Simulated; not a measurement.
# ⁷¹Ga NMR of the central transition in Ga₂S₃ at a changed volume

Cell: an entry of the Crystallography Open Database (COD), relaxed with PBE at fixed cell and then changed (volume scaled by 0.96, ions relaxed).

Space group Cc (No. 9); a = 10.9569, b = 6.3086, c = 6.9261 Å, β = 121.17°.

| site | Wyckoff | site symmetry | x | y | z |
| --- | --- | --- | --- | --- | --- |
| Ga1 | 4a | 1 | 0.5410 | 0.9027 | 0.1225 |
| Ga3 | 4a | 1 | 0.1998 | 0.9307 | 0.1160 |
| S5 | 4a | 1 | 0.4886 | 0.5803 | 0.9790 |
| S7 | 4a | 1 | 0.3392 | 0.8947 | 0.5054 |
| S9 | 4a | 1 | 0.6807 | 0.0782 | 0.0099 |

One atom of each set is listed; the run and its k-mesh use a cell of 10 atoms with edges of 6.32, 6.32, 6.93 Å.

Method: Kohn–Sham DFT, PBE, plane waves and PAW, scalar-relativistic, 420 eV cutoff, Γ-centred 8×8×7 k-points, Fermi–Dirac smearing 0.02 eV.

⁷¹Ga has I = 3/2 and Q = 107.0 mb (Pyykkö 2018); at 23.5 T its Larmor frequency is ν₀ = 306.0 MHz. Only the quadrupole interaction is simulated: positions count from each site's isotropic chemical shift, and J coupling is left out, as are shift anisotropy and dipolar coupling, which fast spinning averages.

Q: Simulate the second-order pattern (fast magic-angle spinning, Gaussian broadening 2 kHz) of site Ga3 (4 S at 2.21–2.32 Å).

A: The calculation gives C_Q = -14.6 MHz and η = 0.18, so ν_Q = 7.30 MHz and the centre of gravity lies at -57.5 ppm (-17.6 kHz).

```json
{"offset (kHz)": "-45.44", "height": "0"}
{"offset (kHz)": "-43.55", "height": "4"}
{"offset (kHz)": "-41.66", "height": "8"}
{"offset (kHz)": "-39.77", "height": "8"}
{"offset (kHz)": "-37.88", "height": "8"}
{"offset (kHz)": "-35.99", "height": "9"}
{"offset (kHz)": "-34.10", "height": "9"}
{"offset (kHz)": "-32.21", "height": "10"}
{"offset (kHz)": "-30.32", "height": "20"}
{"offset (kHz)": "-28.42", "height": "52"}
{"offset (kHz)": "-26.53", "height": "82"}
{"offset (kHz)": "-24.64", "height": "87"}
{"offset (kHz)": "-22.75", "height": "67"}
{"offset (kHz)": "-20.86", "height": "60"}
{"offset (kHz)": "-18.97", "height": "57"}
{"offset (kHz)": "-17.08", "height": "57"}
{"offset (kHz)": "-15.19", "height": "59"}
{"offset (kHz)": "-13.30", "height": "64"}
{"offset (kHz)": "-11.41", "height": "74"}
{"offset (kHz)": "-9.52", "height": "100"}
{"offset (kHz)": "-7.63", "height": "97"}
{"offset (kHz)": "-5.74", "height": "70"}
{"offset (kHz)": "-3.85", "height": "26"}
{"offset (kHz)": "-1.96", "height": "1"}
```

At Ga3 V_zz points along its shortest bond, to S (within 3°).

Run time: the run behind this (10 atoms in its input) needed 93 s of wall time on 4 threads of Intel Xeon Platinum 8488C (Sapphire Rapids), with a peak memory of 1.6 GiB. Launch command: `dft run input.yaml --threads 4 --pin off --max-ram 8192MiB --backend cpu --events-out ev --progress --plain --runs-dir out`. The host was shared, so the time is rough. The program was a development build.
